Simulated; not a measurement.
Geometry optimisation: input, command and trajectory.

```yaml
crystal:
  lattice:
    - [6.4000094853, 0.0, 0.0]
    - [0.0, 6.4000094853, 0.0]
    - [0.0, 0.0, 3.3792050082]
  atoms:
    - { symbol: B, position: [0.3827, 0.8827, 0.0] }
    - { symbol: B, position: [0.1173, 0.3827, 0.0] }
    - { symbol: B, position: [0.6173, 0.1173, 0.0] }
    - { symbol: B, position: [0.8827, 0.6173, 0.0] }
    - { symbol: P, position: [0.0, 0.0, 0.0] }
    - { symbol: P, position: [0.5, 0.5, 0.0] }
    - { symbol: P, position: [0.1768, 0.6768, 0.5] }
    - { symbol: P, position: [0.3232, 0.1768, 0.5] }
    - { symbol: P, position: [0.8232, 0.3232, 0.5] }
    - { symbol: P, position: [0.6768, 0.8232, 0.5] }
basis:
  ecutwfc: 420
kpoints:
  mp_grid: { grid: [4, 4, 6] }
hamiltonian:
  xc: pbe
scf:
  occupations: { method: gaussian, width: 0.1 }
  lower_state_search: "off"
output:
  forces: true
  stress: true
  eigenvalues: true
relax:
  adjacent_minimum: "off"
  f_tol: 0.04
  max_steps: 70
  cell: { stress_tol: 0.4 }
```

```bash
dft run input.yaml --threads 1 --pin off --max-ram 2560MiB --backend cpu --events-out ev --progress --plain --runs-dir out
```

Level of theory: DFT PBE, scalar-relativistic, plane waves, PAW.

Of 13 frames 10 are shown, positions in Å and forces in eV/Å; the SCF threshold varies from step to step. Steps run on the plane waves of an earlier cell, with a Pulay correction in the pressure. The basis is chosen afresh for the last frame, the zero of the energies, and at times for earlier ones too; energy and pressure step there, also at an unchanged geometry.

```xyz
10
Lattice="6.4000 0.0000 0.0000 0.0000 6.4000 0.0000 0.0000 0.0000 3.3792" Properties=species:S:1:pos:R:3:forces:R:3 pbc="T T T" step=1 free_energy_over_end_meV_per_atom=678.97 pressure_GPa=-19.92
B     2.4493    5.6493    0.0000    0.6113    0.6113    0.0000
B     0.7507    2.4493    0.0000   -0.6113    0.6113    0.0000
B     3.9507    0.7507    0.0000   -0.6113   -0.6113    0.0000
B     5.6493    3.9507    0.0000    0.6113   -0.6113    0.0000
P     0.0000    0.0000    0.0000    0.0000    0.0000    0.0000
P     3.2000    3.2000    0.0000    0.0000    0.0000    0.0000
P     1.1315    4.3315    1.6896   -0.0357   -0.0357    0.0000
P     2.0685    1.1315    1.6896    0.0357   -0.0357    0.0000
P     5.2685    2.0685    1.6896    0.0357    0.0357    0.0000
P     4.3315    5.2685    1.6896   -0.0357    0.0357    0.0000
10
Lattice="6.0971 0.0000 0.0000 0.0000 6.0971 0.0000 0.0000 0.0000 3.2131" Properties=species:S:1:pos:R:3:forces:R:3 pbc="T T T" step=2 free_energy_over_end_meV_per_atom=475.15 pressure_GPa=-11.33
B     2.3536    5.4022    0.0000    0.5787    0.5787    0.0000
B     0.6949    2.3536    0.0000   -0.5787    0.5787    0.0000
B     3.7435    0.6949    0.0000   -0.5787   -0.5787    0.0000
B     5.4022    3.7435    0.0000    0.5787   -0.5787    0.0000
P     0.0000    0.0000    0.0000    0.0000    0.0000    0.0000
P     3.0486    3.0486    0.0000    0.0000    0.0000    0.0000
P     1.0848    4.1334    1.6066    0.0101    0.0101    0.0000
P     1.9638    1.0848    1.6066   -0.0101    0.0101    0.0000
P     5.0123    1.9638    1.6066   -0.0101   -0.0101    0.0000
P     4.1334    5.0123    1.6066    0.0101   -0.0101    0.0000
10
Lattice="5.9214 0.0000 0.0000 0.0000 5.9214 0.0000 0.0000 0.0000 3.0913" Properties=species:S:1:pos:R:3:forces:R:3 pbc="T T T" step=4 free_energy_over_end_meV_per_atom=409.22 pressure_GPa=0.01
B     2.3437    5.3044    0.0000   -0.0310   -0.0310    0.0000
B     0.6170    2.3437    0.0000    0.0310   -0.0310    0.0000
B     3.5777    0.6170    0.0000    0.0310    0.0310    0.0000
B     5.3044    3.5777    0.0000   -0.0310    0.0310    0.0000
P     0.0000    0.0000    0.0000    0.0000    0.0000    0.0000
P     2.9607    2.9607    0.0000    0.0000    0.0000    0.0000
P     1.1066    4.0673    1.5456    0.2202    0.2202    0.0000
P     1.8541    1.1066    1.5456   -0.2202    0.2202    0.0000
P     4.8149    1.8541    1.5456   -0.2202   -0.2202    0.0000
P     4.0673    4.8149    1.5456    0.2202   -0.2202    0.0000
10
Lattice="5.9917 0.0000 0.0000 0.0000 5.9917 0.0000 0.0000 0.0000 3.1209" Properties=species:S:1:pos:R:3:forces:R:3 pbc="T T T" step=5 free_energy_over_end_meV_per_atom=375.66 pressure_GPa=-2.70
B     2.3892    5.3850    0.0000   -0.2199   -0.2199    0.0000
B     0.6067    2.3892    0.0000    0.2199   -0.2199    0.0000
B     3.6025    0.6067    0.0000    0.2199    0.2199    0.0000
B     5.3850    3.6025    0.0000   -0.2199    0.2199    0.0000
P     0.0000    0.0000    0.0000    0.0000    0.0000    0.0000
P     2.9958    2.9958    0.0000    0.0000    0.0000    0.0000
P     1.2332    4.2290    1.5604    0.7166    0.7166    0.0000
P     1.7627    1.2332    1.5604   -0.7166    0.7166    0.0000
P     4.7585    1.7627    1.5604   -0.7166   -0.7166    0.0000
P     4.2290    4.7585    1.5604    0.7166   -0.7166    0.0000
10
Lattice="5.9953 0.0000 0.0000 0.0000 5.9953 0.0000 0.0000 0.0000 3.1221" Properties=species:S:1:pos:R:3:forces:R:3 pbc="T T T" step=6 free_energy_over_end_meV_per_atom=275.28 pressure_GPa=0.10
B     2.3985    5.3961    0.0000   -0.4570   -0.4570    0.0000
B     0.5992    2.3985    0.0000    0.4570   -0.4570    0.0000
B     3.5968    0.5992    0.0000    0.4570    0.4570    0.0000
B     5.3961    3.5968    0.0000   -0.4570    0.4570    0.0000
P     0.0000    0.0000    0.0000    0.0000    0.0000    0.0000
P     2.9976    2.9976    0.0000    0.0000    0.0000    0.0000
P     1.3604    4.3580    1.5610    1.2408    1.2408    0.0000
P     1.6372    1.3604    1.5610   -1.2408    1.2408    0.0000
P     4.6349    1.6372    1.5610   -1.2408   -1.2408    0.0000
P     4.3580    4.6349    1.5610    1.2408   -1.2408    0.0000
10
Lattice="6.1477 0.0000 0.0000 0.0000 6.1477 0.0000 0.0000 0.0000 3.1226" Properties=species:S:1:pos:R:3:forces:R:3 pbc="T T T" step=8 free_energy_over_end_meV_per_atom=43.55 pressure_GPa=5.59
B     2.4636    5.5374    0.0000    0.5556    0.5556    0.0000
B     0.6103    2.4636    0.0000   -0.5556    0.5556    0.0000
B     3.6841    0.6103    0.0000   -0.5556   -0.5556    0.0000
B     5.5374    3.6841    0.0000    0.5556   -0.5556    0.0000
P     0.0000    0.0000    0.0000    0.0000    0.0000    0.0000
P     3.0738    3.0738    0.0000    0.0000    0.0000    0.0000
P     1.6601    4.7339    1.5613    0.3010    0.3010    0.0000
P     1.4138    1.6601    1.5613   -0.3010    0.3010    0.0000
P     4.4876    1.4138    1.5613   -0.3010   -0.3010    0.0000
P     4.7339    4.4876    1.5613    0.3010   -0.3010    0.0000
10
Lattice="6.4393 0.0000 0.0000 0.0000 6.4393 0.0000 0.0000 0.0000 3.0381" Properties=species:S:1:pos:R:3:forces:R:3 pbc="T T T" step=9 free_energy_over_end_meV_per_atom=19.36 pressure_GPa=3.90
B     2.6480    5.8677    0.0000   -0.7874   -0.7874    0.0000
B     0.5716    2.6480    0.0000    0.7874   -0.7874    0.0000
B     3.7912    0.5716    0.0000    0.7874    0.7874    0.0000
B     5.8677    3.7912    0.0000   -0.7874    0.7874    0.0000
P     0.0000    0.0000    0.0000    0.0000    0.0000    0.0000
P     3.2196    3.2196    0.0000    0.0000    0.0000    0.0000
P     1.8173    5.0369    1.5191    0.2012    0.2012    0.0000
P     1.4023    1.8173    1.5191   -0.2012    0.2012    0.0000
P     4.6220    1.4023    1.5191   -0.2012   -0.2012    0.0000
P     5.0369    4.6220    1.5191    0.2012   -0.2012    0.0000
10
Lattice="6.5565 0.0000 0.0000 0.0000 6.5565 0.0000 0.0000 0.0000 3.1705" Properties=species:S:1:pos:R:3:forces:R:3 pbc="T T T" step=10 free_energy_over_end_meV_per_atom=11.78 pressure_GPa=-4.41
B     2.6620    5.9402    0.0000    0.4709    0.4709    0.0000
B     0.6163    2.6620    0.0000   -0.4709    0.4709    0.0000
B     3.8945    0.6163    0.0000   -0.4709   -0.4709    0.0000
B     5.9402    3.8945    0.0000    0.4709   -0.4709    0.0000
P     0.0000    0.0000    0.0000    0.0000    0.0000    0.0000
P     3.2782    3.2782    0.0000    0.0000    0.0000    0.0000
P     1.8834    5.1616    1.5852    0.1367    0.1367    0.0000
P     1.3948    1.8834    1.5852   -0.1367    0.1367    0.0000
P     4.6731    1.3948    1.5852   -0.1367   -0.1367    0.0000
P     5.1616    4.6731    1.5852    0.1367   -0.1367    0.0000
10
Lattice="6.4416 0.0000 0.0000 0.0000 6.4416 0.0000 0.0000 0.0000 3.1381" Properties=species:S:1:pos:R:3:forces:R:3 pbc="T T T" step=12 free_energy_over_end_meV_per_atom=-0.25 pressure_GPa=0.03
B     2.6297    5.8505    0.0000    0.0082    0.0082    0.0000
B     0.5912    2.6297    0.0000   -0.0082    0.0082    0.0000
B     3.8120    0.5912    0.0000   -0.0082   -0.0082    0.0000
B     5.8505    3.8120    0.0000    0.0082   -0.0082    0.0000
P     0.0000    0.0000    0.0000    0.0000    0.0000    0.0000
P     3.2208    3.2208    0.0000    0.0000    0.0000    0.0000
P     1.8502    5.0710    1.5690    0.0009    0.0009    0.0000
P     1.3706    1.8502    1.5690   -0.0009    0.0009    0.0000
P     4.5914    1.3706    1.5690   -0.0009   -0.0009    0.0000
P     5.0710    4.5914    1.5690    0.0009   -0.0009    0.0000
10
Lattice="6.4416 0.0000 0.0000 0.0000 6.4416 0.0000 0.0000 0.0000 3.1381" Properties=species:S:1:pos:R:3:forces:R:3 pbc="T T T" step=13 free_energy_over_end_meV_per_atom=0.00 pressure_GPa=0.02
B     2.6297    5.8505    0.0000    0.0085    0.0085    0.0000
B     0.5912    2.6297    0.0000   -0.0085    0.0085    0.0000
B     3.8120    0.5912    0.0000   -0.0085   -0.0085    0.0000
B     5.8505    3.8120    0.0000    0.0085   -0.0085    0.0000
P     0.0000    0.0000    0.0000    0.0000    0.0000    0.0000
P     3.2208    3.2208    0.0000    0.0000    0.0000    0.0000
P     1.8502    5.0710    1.5690    0.0008    0.0008    0.0000
P     1.3706    1.8502    1.5690   -0.0008    0.0008    0.0000
P     4.5914    1.3706    1.5690   -0.0008   -0.0008    0.0000
P     5.0710    4.5914    1.5690    0.0008   -0.0008    0.0000
```

The start puts this composition into another compound's structure type, which needn't suit it. At the end the space group is P4/mbm (tolerance 0.05 Å).

Time: 74 s on 1 thread of Arm Neoverse V2 (shared host), peak memory 0.41 GiB.

The k mesh is coarse.